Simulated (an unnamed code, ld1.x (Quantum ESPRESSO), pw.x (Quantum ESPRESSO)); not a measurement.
**Equation-of-state test of one ultrasoft potential (Fe (Z = 26))**

| Property | Result |
| --- | --- |
| Element | iron (Fe) |
| Generator | ld1.x (Quantum ESPRESSO) 7.5 |
| Type | ultrasoft |
| Functional | PBE |
| Relativity | scalar-relativistic |
| Frozen core | [Ar] |
| Valence charge | 8 |
| Reference configuration | 3d7 4s1 4p0 |
| Partial waves | 4s (bound): rcut 2.10, rcutus 2.66 bohr; 4s channel at 0.05 Ry: rcut 2.10, rcutus 2.66 bohr; 4p (bound, empty): rcut 2.36, rcutus 2.66 bohr; 4p channel at 1.2 Ry: rcut 2.36, rcutus 2.66 bohr; 3d (bound): rcut 1.68, rcutus 2.10 bohr; 3d channel at 0.1 Ry: rcut 1.68, rcutus 2.10 bohr |
| Local potential | all-electron potential smoothed inside 1.78 bohr (lloc = -1) |
| Core correction | none |
| Augmentation charge | built from norm-conserving waves at rcut, not smoothed further |

Atomic tests: cutoffs needed: 21 Ry and 40 Ry (the cutoffs (Ry, on a coarse ladder) from which the occupation-weighted sum of valence levels, in a spherical-Bessel basis at the reference potential, stays within 10 and 1 mRy of its value at 400 Ry); ghost test: no extra level below or beside the all-electron valence levels (s, p, d, f tested) (spherical-Bessel basis up to 400 Ry, 20 bohr box); configuration tests: 1 of 7 tests not solved or not reliable.

Crystal test: bcc Fe in pw.x 7.5, no spin, 17³ k-points, Fermi–Dirac smearing 0.01 Ry, cutoffs 50/600 Ry. The reference is all-electron LAPW (unnamed code) with the same functional, mesh and smearing; V0 and B0 come from Birch–Murnaghan fits to the pressures at five volumes. Errors are pseudo minus all-electron; Δ is the rms difference of the E(V) curves that follow from these fits, minima aligned, over ±6 % about the mean V0. Mesh and smearing are coarse, so the numbers serve the comparison and aren't converged zero-temperature values; the lattice is a test structure that the element need not adopt. Spin polarisation and strong correlation are left out, which matters for this element.

All-electron: a0 = 2.765 Å (V0 = 10.56 Å³/atom), B0 = 260.5 GPa.

Q: How far does the potential miss the all-electron equation of state?

A: mean pressure error (GPa): +2.12; a0 (Å): 2.772; a0 error (%): +0.28; B0 error (%): -4.1; Δ (meV/atom): 4.9. The largest radius (2.66 bohr) exceeds half the bond length (2.26 bohr), so the spheres overlap, which is one possible source of error among others. Atomic configuration tests: 1 of 7 tests not solved or not reliable.

```tsv
V (Å³/atom)	P all-electron (GPa)	P pseudo (GPa)
10.018	15.66	17.79
10.281	7.54	9.63
10.545	0.48	2.59
10.809	-5.65	-3.52
11.072	-10.97	-8.81
```

Q: At the middle volume, how do free energy and pressure move when the wave cutoff is lowered (ecutrho held at 600 Ry)?

A:

| cutoff (Ry) | shift of F (meV/atom) | shift of P (GPa) |
| --- | --- | --- |
| 22 | +135.9 | -13.12 |
| 30 | +27.6 | -0.55 |
| 40 | +1.7 | -0.19 |

The 8 pw.x runs together took about 80 s on one core of a shared server CPU.
